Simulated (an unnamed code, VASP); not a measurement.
Ni: VASP beside the unnamed code

Contents of INCAR:

```
PREC     = Accurate       # precision mode
ENCUT    = 520            # plane-wave cutoff, eV
EDIFF    = 1E-6           # SCF threshold, eV
ISMEAR   = -1             # smearing method
SIGMA    = 0.1            # smearing width, eV
LREAL    = False          # projectors in reciprocal space
LASPH    = True           # aspherical terms in the spheres
NELM     = 100            # most SCF steps
ALGO     = Normal         # electronic algorithm
ISIF     = 2              # what is computed and relaxed
LWAVE    = False          # write WAVECAR
LCHARG   = False          # write CHGCAR
GGA      = PS             # functional
NBANDS   = 17             # bands
```

Contents of KPOINTS:

```
Automatic mesh
0
Gamma
  17 17 9
```

File POSCAR:

```
Ni
1.0
    2.4756220379      0.0000000000      0.0000000000
   -1.2378110189      2.1439515750      0.0000000000
    0.0000000000      0.0000000000      4.0703984720
Ni
2
Direct
    0.3333333333      0.6666666667      0.2500000000
    0.6666666667      0.3333333333      0.7500000000
```

Input for the unnamed code:

```yaml
crystal:
  lattice:
    - [2.4756220379, 0.0, 0.0]
    - [-1.2378110189, 2.143951575, 0.0]
    - [0.0, 0.0, 4.070398472]
  atoms:
    - { symbol: Ni, position: [0.3333333333, 0.6666666667, 0.25] }
    - { symbol: Ni, position: [0.6666666667, 0.3333333333, 0.75] }
hamiltonian:
  xc: pbesol
  pseudopotentials:
    kind: paw
    paw:
      Ni: "pseudopotentials/Ni.paw"
basis:
  ecutwfc: 420
  fft_grid_basis: typed
kpoints:
  mp_grid: { grid: [17, 17, 9], shift: [0, 0, 0] }
magnetization:
  spin_polarized: false
scf:
  occupations: { method: fermi_dirac, width: 0.1 }
  lower_state_search: "off"
output:
  stress: true
```

Alike in both runs: task single point; functional PBEsol; k mesh 17 × 17 × 9; occupations fermi-dirac, width 0.1 eV; no spin polarisation.

|  | VASP | unnamed code |
| --- | --- | --- |
| version | VASP 6.6.1 | unnamed code |
| potentials or method | VASP PAW PBE potentials, release 64 (Ni) | plane waves (420 eV) with PAW, scalar-relativistic |
| plane-wave cutoff (eV) | 520 | 420 |
| valence electrons in the cell | 20 | 36 |

```csv
,VASP,unnamed code,unnamed code less VASP
pressure (GPa),-8.1,-8.2,-0.12
largest component of the traceless stress (GPa),0.05,0.00,-0.050
```

The two sets of potentials don't hold the same shells in valence. The unnamed code warned: «pseudo_functional_mismatch».

Caveats: the PAW data sets were made with another functional, which shifts forces and pressure a little (VASP); the run has no spin polarisation. Spin polarisation is off, so any magnetic state and its effect on volume and gap are missing.
